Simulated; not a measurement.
# GeH: the band gap up the ladder of functionals

The task here is to estimate one member of a computed series from the others.

The runs shown are made with an electronic-structure code. PAW datasets, plane waves. The cell comes from a prototype generator: it can be a known phase or a hypothetical one. Spin polarisation is off.

## Starting point

The cell was relaxed beforehand with r2SCAN.

The sheet's in-plane cell has a = 4.012 Å, b = 4.012 Å (γ = 120.0°), and its outermost atoms lie 3.80 Å apart along the normal. Around Ge lie 1 H at 1.53 Å; around H lie 1 Ge at 1.53 Å.

As a file:

```
Ge H
1.0
     4.01182    0.00000    0.00000
    -2.00591    3.47434    0.00000
     0.00000    0.00000   31.37160
Ge H
2 2
Cartesian
  0.0000 2.3162 10.3670
  2.0059 1.1581 9.6330
  0.0000 2.3162 11.9016
  2.0059 1.1581 8.0984
```
Two periodic directions, a and b.

The first run:

input.yaml

```yaml
crystal:
  lattice:
    - [4.0118176777, 0.0, 0.0]
    - [-2.0059088388, 3.4743360242, 0.0]
    - [0.0, 0.0, 31.3716]
  atoms:
    - { symbol: Ge, position: [0.3333333333, 0.6666666667, 0.3304570063] }
    - { symbol: Ge, position: [0.6666666667, 0.3333333333, 0.3070622786] }
    - { symbol: H, position: [0.3333333333, 0.6666666667, 0.3793750046] }
    - { symbol: H, position: [0.6666666667, 0.3333333333, 0.2581442803] }
  periodic: [true, true, false]
kpoints:
  mp_grid: { grid: [12, 12, 1] }
  band_path:
    path:
      - [0, 0, 0]
      - [0.5, 0, 0]
      - [0.3333333333333, 0.3333333333333, 0]
      - [0, 0, 0]
    npoints: 10
hamiltonian:
  xc: pbe
scf:
  occupations: { method: fermi_dirac, width: 0.02 }
  n_extra_bands: 5
output:
  forces: true
  stress: true
  eigenvalues: true
```

Launch:

```bash
dft run input.yaml --threads 2 --pin off --max-ram 29491MiB --backend cpu --events-out ev --progress --plain --runs-dir out
```

Among the steps run: PBE band path; r2SCAN; Single point with HSE06; Single point with PBE+SOC; PBE0; Single point with LDA; Single point with HSE06+SOC; r2SCAN0; Single point with Hartree-Fock.

One of the session's tables, all rows but one given; the rest of the session is left out.

| level | gap (eV) |
| --- | --- |
| PBE | 1.22 |
| r2SCAN | 1.55 |
| HSE06 | 1.97 |
| PBE+SOC | 1.13 |
| PBE0 | 2.60 |
| LDA | 1.08 |
| HSE06+SOC | ? |
| r2SCAN0 | 2.75 |
| Hartree-Fock | 7.28 |

Estimate the missing values for HSE06+SOC.

As computed: gap (eV): 1.87. In the column «gap (eV)» it lies between r2SCAN (1.55) and HSE06 (1.97).

Meshes: PBE 12×12×1, r2SCAN 12×12×1, HSE06 6×6×1, PBE+SOC 12×12×1, PBE0 6×6×1, LDA 12×12×1, HSE06+SOC 6×6×1, r2SCAN0 6×6×1, Hartree-Fock 6×6×1

What this shows: The gap runs from 1.08 eV (LDA) to 7.28 eV (Hartree-Fock). PBE reaches 62 % of the HSE06 value, and r2SCAN 78 %. PBE0 lies 0.62 eV above HSE06, which differs from it by screening the long-range exchange.

Caveats from the session: Warnings in the runs' records: stress exchange threshold loose, stress scf threshold loose, xc potential rough in thin density.

Time and hardware: 9 timed runs behind this (inputs of 4 atoms) took 5.4 to 85 s of wall time each (median 56 s), on 2 threads of AMD EPYC 7R13 (Zen 3), plus one NVIDIA H100 GPU for 6 of the runs. For example: LDA single point, 5.4 s on 2 threads; PBE band structure, 7 s on 2 threads; r2SCAN single point, 15 s on 2 threads; r2SCAN0 single point, 66 s on one NVIDIA H100 GPU, with 2 threads; HSE06 single point, 67 s on one NVIDIA H100 GPU, with 2 threads; PBE0 single point, 70 s on one NVIDIA H100 GPU, with 2 threads. This isn't a like-for-like benchmark. The hosts were shared, and the program was a development build.
